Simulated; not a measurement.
Level of theory: DFT PBE, scalar-relativistic, plane waves, PAW. All cells share a 420 eV cutoff and Γ-centred k meshes spaced at most about 0.3 Å⁻¹ (about 0.25 or finer for metals, 2π included). No spin polarisation.

These are static total energies at zero pressure.

Question: Which of these relaxed structures of Ta₃AlN₄ is the lowest in energy?
A.

```cif
data_structure
_symmetry_space_group_name_H-M 'P-3m1'
_symmetry_Int_Tables_number 164
_cell_length_a 2.9108
_cell_length_b 2.9108
_cell_length_c 11.2822
_cell_angle_alpha 90.000
_cell_angle_beta 90.000
_cell_angle_gamma 120.000
_cell_volume 82.78
loop_
_atom_site_label
_atom_site_type_symbol
_atom_site_symmetry_multiplicity
_atom_site_Wyckoff_symbol
_atom_site_fract_x
_atom_site_fract_y
_atom_site_fract_z
_atom_site_occupancy
Ta1 Ta 1 b 0.00000 0.00000 0.50000 1
Ta2 Ta 2 c 0.00000 0.00000 0.23770 1
Al1 Al 1 a 0.00000 0.00000 0.00000 1
N1 N 2 d 0.33333 0.66667 0.10432 1
N2 N 2 d 0.33333 0.66667 0.62930 1
```

B.

```cif
data_structure
_symmetry_space_group_name_H-M 'Pm-3m'
_symmetry_Int_Tables_number 221
_cell_length_a 4.3805
_cell_length_b 4.3805
_cell_length_c 4.3805
_cell_angle_alpha 90.000
_cell_angle_beta 90.000
_cell_angle_gamma 90.000
_cell_volume 84.05
loop_
_atom_site_label
_atom_site_type_symbol
_atom_site_symmetry_multiplicity
_atom_site_Wyckoff_symbol
_atom_site_fract_x
_atom_site_fract_y
_atom_site_fract_z
_atom_site_occupancy
Ta1 Ta 3 d 0.00000 0.00000 0.50000 1
Al1 Al 1 b 0.50000 0.50000 0.50000 1
N1 N 3 c 0.50000 0.50000 0.00000 1
N2 N 1 a 0.00000 0.00000 0.00000 1
```

Answer: A. The other, B, lies 197 meV/atom higher. Forms: A P-3m1; B Pm-3m. Counting N atoms around Al and Ta (those within 1.25 times the shortest such distance or 1.15 times the sum of covalent radii, 1.27 where that leaves under three): A has Ta 6, Al 6; B has Ta 6, Al 6. Both come from invented guesses. The lowest form computed isn't among them: it has Ta and Al ordered on tungsten carbide sites, space group P-6m2 (No. 187), 10.5 Å³/atom and lies 53 meV/atom below the best shown.

These runs have no spin–orbit coupling, which can matter for Ta. Cells relaxed within their symmetry can be saddle points. Some candidate types were left out of the draw beforehand, so a known form may be missing.
